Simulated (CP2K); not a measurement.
# TaP under changes of volume

One of the cells (21.641 Å³/atom); the others are scaled copies at fixed shape and fractional positions:

```
CELL_PARAMETERS angstrom
3.94103 0.00000 0.00000
1.97052 3.41303 0.00000
1.97052 1.13768 3.21784
ATOMIC_POSITIONS crystal
Ta 0.00000 0.00000 0.00000
P 0.75000 0.75000 0.75000
```

The cell was built by a generator and needn't be a form met in nature.

```yaml
Program: CP2K 2026.2
Functional: PBEsol
Potentials_or_basis: POTENTIAL_UZH Ta GTH-PBE-q13, P GTH-PBE-q5; TZVP-MOLOPT-PBE-GTH basis
Density_cutoff: 6123 eV
k_mesh: 8 × 8 × 8
Occupations: fermi-dirac, width 0.05 eV
Spin: no spin polarisation
```

| volume (Å³/atom) | energy over the lowest point (meV/atom) | pressure (GPa) |
| --- | --- | --- |
| 20.343 | 11.02 | 5.0 |
| 20.776 | ? | ? |
| 21.209 | 0.00 | -0.6 |
| 21.641 | 5.20 | -3.0 |
| 22.074 | 16.61 | -5.2 |
| 22.507 | 33.65 | -7.2 |
| 22.940 | 55.75 | -9.0 |

**Question.** What does the run at 20.776 Å³/atom give?

**Answer.** Energy over the lowest point 1.70 meV/atom; pressure 2.1 GPa.

Worked out: A Birch-Murnaghan fit of order 3 (a polynomial in V^(-2/3)) to the other rows has its minimum at 21.09 Å³/atom with B0 = V·E''(V) = 128 GPa and B' = 4.0. It gives 1.69 meV/atom at 20.776 Å³/atom, against the run's 1.70, and -dE/dV = 2.0 GPa, against 2.1.

Energies are extrapolated to zero smearing.

Caveats: the potentials were made for another functional, which shifts forces and pressure; the basis of atomic orbitals isn't converged, which shifts pressures, moduli and gaps.

Cost: 6 timed runs behind this (PBEsol single point; inputs of 2 atoms) took 28 to 38 s of wall time each (median 30 s), on one thread of Intel Xeon 6975P-C (Granite Rapids). Launch command: `OMP_NUM_THREADS=1 cp2k.psmp -i tap_eos.inp -o tap_eos.out`. The hosts were shared with other jobs, which can slow a run.
